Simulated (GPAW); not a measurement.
**GaF in GPAW: the effect of exact-exchange share**

Crystal: GaF.

```
Ga F
1.0
     0.00000    2.84624    2.84624
     2.84624    0.00000    2.84624
     2.84624    2.84624    0.00000
Ga F
1 1
Direct
  0.25000 0.25000 0.25000
  0.00000 0.00000 0.00000
```

The cell was built by a generator and needn't be a form met in nature.

Alike in all runs:

* Program: GPAW 26.7.0
* Task: single point
* Potentials or basis: GPAW PAW data sets (gpaw-data 1.2.1)
* Cutoff: 600 eV
* Basis: pw
* k mesh: 3 × 3 × 3
* Occupations: fermi-dirac, width 0.05 eV
* Spin: no spin polarisation

```tsv
exact-exchange share	functional	gap on the mesh (eV)
0.1	PBEh(alpha)	?
0.2	PBEh(alpha)	4.81
0.25	PBE0	5.15
0.35	PBEh(alpha)	5.84
0.5	PBEh(alpha)	6.87
```

What does the run with exact-exchange share 0.1 give?

gap on the mesh 4.14 eV.

Worked out: A straight line through the other rows of the gap on the mesh, of slope 6.87 eV per unit of exact-exchange share, extrapolates to 4.12 eV, against the run's 4.14.

Caveats: all runs use coarse meshes; exact exchange converges slowly with the k mesh, and this mesh is small; an odd mesh through Γ misses points on the zone boundary, where band edges often lie.

Wall times with 2 atoms in the input: PBE0 single point, 2.1 min; PBEh(alpha) single point (4 runs), 83 s to 4.9 min each. They ran on 4 MPI ranks of Arm Neoverse V1. The times give a sense of scale, and aren't a controlled comparison. The hosts were shared, so the times are rough.
